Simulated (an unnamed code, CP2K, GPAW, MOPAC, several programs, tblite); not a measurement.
# CdCl2 from cheap methods to r2SCAN, part 2 of 2

Aim: run CdCl2 through methods of unlike cost and see what each gets.

Several programs; a static lattice, no spin polarisation.

## (6) coarse PBE (low cutoff and mesh, the unnamed code)

File input.yaml:

```yaml
crystal:
  lattice:
    - [1.9160779115, 1.106248098, 5.8236454118]
    - [-1.9160779115, 1.106248098, 5.8236454118]
    - [0.0, -2.2124961959, 5.8236454118]
  atoms:
    - { symbol: Cd, position: [0.0, 0.0, 0.0] }
    - { symbol: Cl, position: [0.2511434613, 0.2511434613, 0.2511434613] }
    - { symbol: Cl, position: [0.7488565387, 0.7488565387, 0.7488565387] }
kpoints:
  mp_grid: { grid: [4, 4, 4] }
  band_path:
    path:
      - [0.0, 0.0, 0.0]
      - [0.5, 0.5, 0.5]
      - [0.8092773028, 0.1907226972, 0.5]
      - [0.5, -0.1907226972, 0.1907226972]
      - [0.5, 0.0, 0.0]
      - [0.3453613486, -0.3453613486, 0.0]
      - [0.6546386514, 0.0, 0.3453613486]
      - [0.5, 0.0, 0.5]
      - [0.0, 0.5, 0.5]
    npoints: 1
hamiltonian:
  xc: pbe
scf:
  occupations: { method: fermi_dirac, width: 0.02 }
  n_extra_bands: 4
output:
  forces: true
  stress: true
  eigenvalues: true
basis:
  ecutwfc: 260
```

Command:

```sh
$ dft run input.yaml --threads 2 --pin off --max-ram 2764MiB --backend cpu --events-out ev --progress --plain --runs-dir out
```

Output, shortened:

```text
Warning: basis.ecutwfc = 260 eV is below the records' recommended 420 eV, and the density's cutoff is lower with it unless basis.ecutrho_ratio is high enough to keep the records' density cutoff: compare with a run at a higher cutoff
Warning: RAYON_NUM_THREADS=2 ignored (pool sized by the plan → 2); use --threads N
[...]
scf.n_extra_bands = 4 over 17 filled bands (N_el = 34.0): the run solves 21 bands
[...]
Pseudopotentials: kind: paw
Pseudopotential: Cd, paw, valence charge 20, recommended cutoff 420 eV (normal), Cd.paw
Pseudopotential: Cl, paw, valence charge 7, recommended cutoff 420 eV (normal), Cl.paw
Functional definition: PBE
[...]
Crystal: 3 atoms, lattice volume = 74.065 Å³
Basis set: ecut = 260 eV, 687 PW (Γ), FFT grids on a1−a3, a2−a3, a3, exchange–correlation on 48×48×72 points (8 copies of the dense FFT grid, shifted against one another)
Bands: 21, of which v1, the nominal top of the filled ones, is band 17 counted from 1 (16 counted from 0)
Symmetry: 12 space group operations
[...]
SCF iter   6: F=-10415.654225 eV  HF=-10415.654225 eV  |F-HF|=9.34e-9  |Δ(HF+E_count)|=   3.20e-7  Δρ=5.70e-6  dr2=3.56e-8  ethr=2.94e-10  ⟨swp⟩=5.1  Hψ=1168  notcnv=0
[...]
NSCF: frozen V_eff on 9 k-points
SCF converged after 6 iterations
Free energy (F): -10415.654225 eV
[...]
E sigma→0 (E₀):  -10415.654225 eV
Fermi energy:    5.787820 eV
[...]
--- Forces (eV/Å), atoms counted from 1 ---
  atom   1  Cd    -0.00000000     0.00000000     0.00000000
  atom   2  Cl     0.00000000    -0.00000000    -0.13535879
  atom   3  Cl     0.00000000     0.00000000     0.13535879
[...]
--- Stress (GPa, compression-positive) ---
        2.964596       0.000000       0.000000
        0.000000       2.964596      -0.000000
        0.000000      -0.000000       2.554768
  P = ⅓ Tr σ = 2.8280 GPa (28.280 kbar)
--- Band table (eV; the first three rows and the last of 13) ---
  k-point 0: bands = ["-96.6426", "-57.6310", "-57.6206", "-57.6206", "-9.7982", "-9.0514", "-2.6709", "-2.6709", "-2.5160", "-2.2482", "-2.2482", "0.9433", "3.3625", "3.3625", "3.7910", "3.8035", "3.8035", "7.5391", "10.1983", "13.1140", "13.1140"]
[...]
```

It took 0.76 s on 2 threads of Arm Neoverse V1, shared host; peak memory 0.27 GiB.

Gap 3.53 eV; pressure 2.8 GPa.

Further single points at scaled volumes (the reference cell, shape and fractional coordinates held; logs not shown):

| volume (Å³/atom) | energy (meV/atom, from the lowest) |
| --- | --- |
| 22.71 | 88.4 |
| 23.70 | 38.5 |
| 24.69 | 19.6 |
| 25.68 | 5.9 |
| 26.66 | 0.0 |
| 27.65 | 21.4 |

No fit is made from these points.

## (7) GLLB-SC (model potential, GPAW 26.7.0)

GLLB-SC adds a derivative discontinuity to the Kohn-Sham gap; it has no energy to relax with.

File run.py:

```python
import json
from ase import Atoms
from gpaw import GPAW, PW, FermiDirac

atoms = Atoms(['Cd', 'Cl', 'Cl'],
              cell=[[1.916078, 1.106248, 5.823645], [-1.916078, 1.106248, 5.823645], [0.0, -2.212496, 5.823645]],
              scaled_positions=[[-0.0, -0.0, -0.0], [0.251143, 0.251143, 0.251143], [0.748857, 0.748857, 0.748857]],
              pbc=True)
calc = GPAW(mode=PW(400), xc='GLLBSC', kpts={'size': (6, 6, 6), 'gamma': True},
            occupations=FermiDirac(0.02), maxiter=100, legacy_gpaw=True, txt='gpaw.txt')
atoms.calc = calc
res = {'energy': atoms.get_potential_energy(force_consistent=True)}
res['electrons'] = calc.get_number_of_electrons()
res['k'] = calc.get_ibz_k_points().tolist()
res['levels'] = [calc.get_eigenvalues(kpt=i).tolist() for i in range(len(res['k']))]
points = [[0.0, 0.0, 0.0], [0.5, 0.5, 0.5], [0.809277, 0.190723, 0.5], [0.5, -0.190723, 0.190723], [0.5, 0.0, 0.0], [0.345361, -0.345361, 0.0], [0.654639, 0.0, 0.345361], [0.5, 0.0, 0.5], [0.0, 0.5, 0.5]]
bands = calc.fixed_density(kpts=points, symmetry='off', nbands=round(res['electrons']) // 2 + 6, convergence={'bands': -2}, txt='bands.txt')
res['points'] = [bands.get_eigenvalues(kpt=i).tolist() for i in range(len(points))]
homo, lumo = bands.get_homo_lumo()
potential = calc.hamiltonian.xc.response.calculate_discontinuity_potential(homo, lumo)
res['discontinuity'] = bands.hamiltonian.xc.response.calculate_discontinuity(potential)
json.dump(res, open('results.json', 'w'))
print('free energy (eV):', round(res['energy'], 5))
```

Command:

```sh
$ python run.py
```

Output, shortened:

```text
[...]
  mode: {ecut: 400.0,
[...]
    cutoffs:
[...]
  Cutoff energy: 400.000 eV
[...]
  Total Charge: 0.000000
[...]
Number of atoms: 3
[...]
Number of bands in calculation: 17
Number of valence electrons: 26
[...]
iter:   1   -10.049981
[...]
iter:  16    -8.229089c  -7.69c -4.51c
Converged after 16 iterations.
Dipole moment: (0.000000, 0.000000, -0.000000) |e|*Ang
Energy contributions relative to reference atoms: (reference = -177173.270625)
Kinetic:        +61.057079
Potential:      -55.805098
External:        +0.000000
XC:             -13.787459
Entropy (-ST):   -0.000000
Local:           +0.306389
SIC:             +0.000000
--------------------------
Free energy:     -8.229089
Extrapolated:    -8.229089
GLLBSC response reference energy: -1.05225 eV (from HOMO)
[...]
 Kpt  Band  Eigenvalues  Occupancy
  0    11     -1.21925    2.00000
  0    12     -1.21922    2.00000
  0    13      3.15875    0.00000
  0    14      5.87798    0.00000
  1    11     -1.26454    2.00000
  1    12     -1.23465    2.00000
  1    13      3.88476    0.00000
  1    14      6.65614    0.00000
Fermi level: 2.79446
Gap: 4.210 eV
Transition (v -> c):
  (s=0, k=51, n=12, [0.50, 0.00, 0.50]) -> (s=0, k=0, n=13, [0.00, 0.00, 0.00])
Direct/indirect transitions are different
Direct gap: 4.378 eV
Transition at: (s=0, k=0, n=12, [0.00, 0.00, 0.00])
free energy (eV): -8.22909
```

Hardware: 1 thread of Arm Neoverse V1, shared host.

Kohn-Sham gap 4.21 eV; with the derivative discontinuity of 1.78 eV the gap is 5.99 eV.

## (8) r2SCAN (plane waves, the unnamed code)

input.yaml, as its differences from that of step 6:

```diff
@@ -10,3 +10,3 @@
 kpoints:
-  mp_grid: { grid: [4, 4, 4] }
+  mp_grid: { grid: [8, 8, 8] }
   band_path:
@@ -24,5 +24,5 @@
 hamiltonian:
-  xc: pbe
+  xc: r2scan
 scf:
-  occupations: { method: fermi_dirac, width: 0.02 }
+  occupations: { method: fixed }
   n_extra_bands: 4
@@ -32,3 +32 @@
   eigenvalues: true
-basis:
-  ecutwfc: 260
```

Command:

```sh
$ dft run input.yaml --threads 2 --pin off --max-ram 2764MiB --backend cpu --events-out ev --progress --plain --runs-dir out
```

Output, shortened:

```text
Warning: RAYON_NUM_THREADS=2 ignored (pool sized by the plan → 2); use --threads N
[...]
scf.n_extra_bands = 4 over 17 filled bands (N_el = 34.0): the run solves 21 bands
[...]
[... 1 set-up line as earlier in the session ...]
Pseudopotential: Cd, paw, valence charge 20, recommended cutoff 500 eV (meta_gga), Cd.paw
Pseudopotential: Cl, paw, valence charge 7, recommended cutoff 500 eV (meta_gga), Cl.paw
Functional definition: r2SCAN
[...]
Crystal: 3 atoms, lattice volume = 74.065 Å³
Basis set: ecut = 500 eV, 1845 PW (Γ), FFT grids on a1−a3, a2−a3, a3, exchange–correlation on 120×120×192 points (64 copies of the dense FFT grid, shifted against one another)
Bands: 21, of which v1, the nominal top of the filled ones, is band 17 counted from 1 (16 counted from 0)
[... 1 set-up line as earlier in the session ...]
Space group: R-3m (ITA 166), of the structure as read, at distance tolerance 4.2e-5 Å
k-points: 65 of 512
[...]
SCF iter   1: F=—  HF=-10439.324313 eV  |F-HF|=—  |Δ(HF+E_count)|=         —  Δρ=5.90e-3  dr2=1.46e-2  dr2_τ=2.24e-2  ethr=1.77e-3  ⟨swp⟩=4.9  Hψ=5429  notcnv=0  defer=122
[...]
SCF iter   6: F=-10439.338701 eV  HF=-10439.338701 eV  |F-HF|=1.02e-7  |Δ(HF+E_count)|=   3.23e-7  Δρ=8.90e-6  dr2=7.96e-8  dr2_τ=6.40e-9  ethr=2.94e-10  ⟨swp⟩=6.9  Hψ=8003  notcnv=0
[...]
NSCF: frozen V_eff on 9 k-points
SCF converged after 6 iterations
Free energy (F): -10439.338701 eV
[...]
E sigma→0 (E₀):  -10439.338701 eV
Fermi energy:    3.621785 eV
[...]
--- Forces (eV/Å), atoms counted from 1 ---
  atom   1  Cd    -0.00000000    -0.00000000     0.00000000
  atom   2  Cl     0.00000000     0.00000000     0.01185158
  atom   3  Cl     0.00000000    -0.00000000    -0.01185158
[...]
--- Stress (GPa, compression-positive) ---
        0.922986       0.000000       0.000000
        0.000000       0.922986      -0.000000
        0.000000      -0.000000       0.834508
  P = ⅓ Tr σ = 0.8935 GPa (8.935 kbar)
--- Band table (eV; the first three rows and the last of 65) ---
[... band rows left out ...]
[...]
```

It took 7.9 s on 2 threads of Arm Neoverse V1, shared host; peak memory 0.57 GiB.

Gap 4.17 eV; pressure 0.9 GPa.

## (9) All methods side by side

Run the same way but not shown above: PM7, GFN1-xTB (tblite), PBE/DZVP, PBE.

Gap and time are those of the single point on the reference cell; the volume comes from each method's relaxation, or else from its energy curve; the modulus is at fixed shape. Times are rough (shared host). GLLB-SC's gap includes its derivative discontinuity.

| method | kind | gap (eV) | volume (Å³/atom) | B₀ (GPa) | atoms computed | CPU time |
| --- | --- | --- | --- | --- | --- | --- |
| PM6 | semi-empirical | 3.38 | – | – | 81 | – |
| PM7 | semi-empirical | 7.57 | 22.76 | 100 | 81 | – |
| GFN1-xTB (tblite) | tight binding | 3.00 | 23.19 | 38 | 81 | – |
| GFN2-xTB (tblite) | tight binding | 4.34 | 23.38 | 34 | 81 | – |
| PBE/DZVP | small basis | 3.46 | 26.50 | 44 | 3 | – |
| PBE/single-zeta | small basis | 3.42 | – | – | 3 | – |
| PBE/SZV | small basis | 3.40 | – | – | 3 | – |
| coarse PBE | low cutoff and mesh | 3.53 | – | – | 3 | 1.3 s |
| GLLB-SC | model potential | 5.99 | – | – | 3 | – |
| PBE | plane waves | 3.52 | – | – | 3 | 5.9 s |
| r2SCAN | plane waves | 4.17 | – | – | 3 | 16 s |

## (10) Summary of results

This closing draws on all 2 parts.

| quantity | value |
| --- | --- |
| r2SCAN | gap 4.17 eV |
| gap: nearest and farthest of the other methods | GFN2-xTB (tblite) (+0.18 eV), PM7 (+3.41 eV) |

For the gap, of the 9 methods compared (full PBE left aside), GFN2-xTB (tblite) comes nearest to r2SCAN and PM7 is farthest. A minimal basis or a coarse cutoff and mesh shifts results by its own error, so closeness to r2SCAN can be chance. Cluster runs see only the k-points that fold onto the zone centre, so their gaps can miss the band edges. GLLB-SC is compared with its derivative discontinuity added. No r2SCAN modulus is at hand, so moduli aren't ranked. r2SCAN is a yardstick, not the truth: it usually gives gaps below the measured ones.
